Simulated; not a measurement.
Ribbons are cut from the relaxed BP monolayer (P-6m2, bond 1.86 Å, gap on the mesh 0.90 eV); N counts dimer lines (armchair) or zigzag chains, and the edge energy is per length, the mean of both edges over the sheet. Caps count from half an H2 molecule.

Theory: DFT PBE, scalar-relativistic, plane waves, PAW.

Plane waves to 420 eV, a k mesh through Γ of 1×1×17 on the computed 12-atom cell and Gaussian smearing (0.05 eV); collinear spin from starting moments 1 0 0 0 1 1 0 0 0 1 0 0 μB.

Start (zigzag, N = 5 with H caps, edge spins started parallel):

```xyz
12
Lattice="23.7000 0.0000 0.0000 0.0000 9.3000 0.0000 0.0000 0.0000 3.2140" Properties=species:S:1:pos:R:3 pbc="T T T"
B     6.8621    4.6500    1.6070
B     9.6455    4.6500    3.2140
B    12.4289    4.6500    1.6070
B    15.2123    4.6500    3.2140
B    17.9957    4.6500    1.6070
P     5.9343    4.6500    0.0000
P     8.7177    4.6500    1.6070
P    11.5011    4.6500    0.0000
P    14.2845    4.6500    1.6070
P    17.0679    4.6500    0.0000
H    19.1857    4.6500    1.6070
H     4.5143    4.6500    3.2140
```

Q: Give the relaxed structure and its energy.

A: The free energy falls by 3 meV/atom.

- edge energy (eV/Å): 0.077
- period (Å): 3.219
- gap on the mesh (eV): 1.23
- size of the moment (μB per cell): 0.00

Relaxed structure:
```
B P H
1.0
    23.70000    0.00000    0.00000
     0.00000    9.30000    0.00000
     0.00000    0.00000    3.21948
B P H
5 5 2
Direct
  0.28882 0.50000 0.50000
  0.40635 0.50000 0.00000
  0.52380 0.50000 0.50000
  0.64138 0.50000 0.00000
  0.75893 0.50000 0.50000
  0.25226 0.50000 0.00000
  0.36759 0.50000 0.50000
  0.48479 0.50000 0.00000
  0.60226 0.50000 0.50000
  0.72018 0.50000 0.00000
  0.80937 0.50000 0.50000
  0.19278 0.50000 0.00000
```

The gap is read on a mesh, which can miss the band edges, so it can be too wide.

Time: 71 s on 4 threads of Intel(R) Xeon(R) 6975P-C (Granite Rapids), with other jobs on the host, peak memory 1.3 GiB.